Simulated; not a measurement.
# Li5SbO5 with one atom moved: ¹²³Sb NMR of the central transition

Cell: an entry of the Crystallography Open Database (COD), relaxed with r2SCAN at fixed cell and then changed (atom 11 (O) moved by 0.10 Å).

```cif
data_structure
_symmetry_space_group_name_H-M 'P 1'
_symmetry_Int_Tables_number 1
_cell_length_a 5.2542
_cell_length_b 5.2542
_cell_length_c 5.7920
_cell_angle_alpha 107.570
_cell_angle_beta 107.570
_cell_angle_gamma 44.559
_cell_volume 106.05
loop_
_atom_site_label
_atom_site_type_symbol
_atom_site_fract_x
_atom_site_fract_y
_atom_site_fract_z
_atom_site_occupancy
Li1 Li 0.31012 0.31012 0.14056 1
Li2 Li 0.68988 0.68988 0.85944 1
Li3 Li 0.00000 0.00000 0.50000 1
Li4 Li 0.28590 0.28590 0.65521 1
Li5 Li 0.71410 0.71410 0.34479 1
Sb6 Sb 0.00000 0.00000 0.00000 1
O7 O 0.14400 0.14400 0.82623 1
O8 O 0.85600 0.85600 0.17377 1
O9 O 0.15699 0.15699 0.31757 1
O10 O 0.84301 0.84301 0.68243 1
O11 O 0.52256 0.47347 0.99719 1
```

Sites (sets of like atoms) are named by element and the number of their first atom in this list.

All values are calculated (DFT, r2SCAN, plane waves and PAW, scalar-relativistic, 500 eV cutoff, Γ-centred 6×6×4 k-points, Fermi–Dirac smearing 0.02 eV), not measured.

¹²³Sb has I = 7/2 and Q = -692.0 mb (Pyykkö 2018); at 23.5 T its Larmor frequency is ν₀ = 130.5 MHz (from the bare nuclear moment; shielding lowers the observed one by a per cent or two). Only the quadrupole interaction is simulated: positions count from each site's isotropic chemical shift, and shift anisotropy, dipolar and J coupling are left out.

(1) Simulate the second-order pattern (static powder, Gaussian broadening 200 kHz) of site Sb (6 O at 1.89–2.09 Å).

## Answers

(1) The calculation gives C_Q = -218 MHz and η = 0.17, so ν_Q = 15.6 MHz and the centre of gravity lies at -7201 ppm (-940 kHz).

```csv
offset (kHz),height
-3985.7,0
-3783.0,4
-3580.3,38
-3377.6,55
-3174.9,60
-2972.2,67
-2769.5,81
-2566.8,100
-2364.1,81
-2161.4,66
-1958.6,59
-1755.9,55
-1553.2,52
-1350.5,50
-1147.8,48
-945.1,47
-742.4,46
-539.7,46
-337.0,46
-134.3,46
68.4,39
271.1,37
473.8,39
676.6,42
879.3,46
1082.0,52
1284.7,65
1487.4,93
1690.1,78
1892.8,41
2095.5,4
2298.2,0
```

Without spin–orbit coupling (the program notes it for Sb) the gradients can shift by some per cent, and by up to a factor of two, as the program warns. With these PAW files V_zz is typically within 2 to 3 % of all-electron values, but misses above 10 % occur on Sb. The atoms aren't relaxed after the move (largest force 2.9 eV/Å).

Time and hardware: the run behind this (11 atoms in its input) took 38 s on one thread of Intel Xeon 6975P-C (Granite Rapids). Command: `dft run input.yaml --threads 1 --pin off --max-ram 3072MiB --backend cpu --events-out ev --progress --plain --runs-dir out`. The host was shared, and the program was a development build.
